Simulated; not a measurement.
## Polymorphs of In3Cl

Theory: DFT PBE, scalar-relativistic, plane waves, PAW. All cells share a 420 eV cutoff and Γ-centred k meshes spaced at most about 0.3 Å⁻¹ (about 0.25 or finer for metals, 2π included). No spin polarisation.

Energies over the elements count from the elements' standard structures at the same level (Cl₂ as a molecule), with no fitted energy shifts.

All energies are static (0 K, no zero-point motion). Larger cells and other orderings weren't all tried, so the list isn't exhaustive.

Invented guesses and database cells were relaxed alike, and ends that match in structure were merged. ΔE counts from the first row. Coordination counts In atoms around Cl (those within 1.25 times the shortest such distance or 1.15 times the sum of covalent radii; a plus sign parts nearer from farther groups; the shortest distance is added where it is long for a bond). The ends were matched against large subsets of the Crystallography Open Database and the Materials Project, so a missing match doesn't prove that a structure is unreported.

```tsv
#	reached from	type and space group	atoms	Å³/atom	coordination	ΔE (meV/atom)	gap on mesh (eV)	in databases
1	ZrCd3 type (P4/mmm)	P4/mmm (No. 123)	4	27.2	Cl 8+4 from 3.3 Å	0	0.00	no match
2	a Materials Project cell	P6_3/mmc (No. 194)	8	28.7	Cl 12 from 3.3 Å	85	0.00	Materials Project
3	Cu3Au (L1_2) type (Pm-3m)	Pm-3m (No. 221)	4	28.4	Cl 12 from 3.4 Å	106	0.00	no match
4	anti-BiF3 (D0_3) type (Fm-3m)	BiF3 (D0_3), Fm-3m (No. 225)	4	27.3	Cl 8+6 from 3.3 Å	125	0.00	no match
```

The lowest: Space group P4/mmm (No. 123), tetragonal, a = 5.619 Å, c = 3.449 Å. In on a site of symmetry mmm has 4 Cl at 3.30 Å, 6 In at 3.30–3.45 Å and 4 In at 3.97 Å; In on a site of symmetry 4/mmm has 10 In at 3.30–3.45 Å and 4 Cl at 3.97 Å; around Cl lie 8 In at 3.30 Å, 2 Cl at 3.45 Å and 4 In at 3.97 Å. Its energy over the elements is −0.33 eV/atom. Whether it is stable depends on the other phases of the system, which aren't compared here. It is an invented cell; the lowest one relaxed from a database has space group P6_3/mmc (No. 194) and lies 85 meV/atom higher.

```yaml
crystal:
  lattice:
    - [5.61941, 0.00000, 0.00000]
    - [0.00000, 5.61941, 0.00000]
    - [0.00000, 0.00000, 3.44914]
  atoms:
    - { symbol: In, position: [0.00000, 0.50000, 0.50000] }
    - { symbol: In, position: [0.50000, 0.00000, 0.50000] }
    - { symbol: In, position: [0.50000, 0.50000, 0.00000] }
    - { symbol: Cl, position: [0.00000, 0.00000, 0.00000] }
```

The second: Space group P6_3/mmc (No. 194), hexagonal, a = 6.627 Å, c = 6.036 Å. In has 4 In at 3.31–3.32 Å, 2 Cl at 3.31 Å, 4 In at 3.57 Å and 2 Cl at 3.57 Å; Cl has 6 In at 3.31 Å and 6 In at 3.57 Å. Counting In atoms around Cl, the first has Cl 8+4 from 3.3 Å and the second has Cl 12 from 3.3 Å. Cells relaxed within their symmetry can be saddle points. Some candidate types were left out of the draw beforehand, so a known form may be missing.
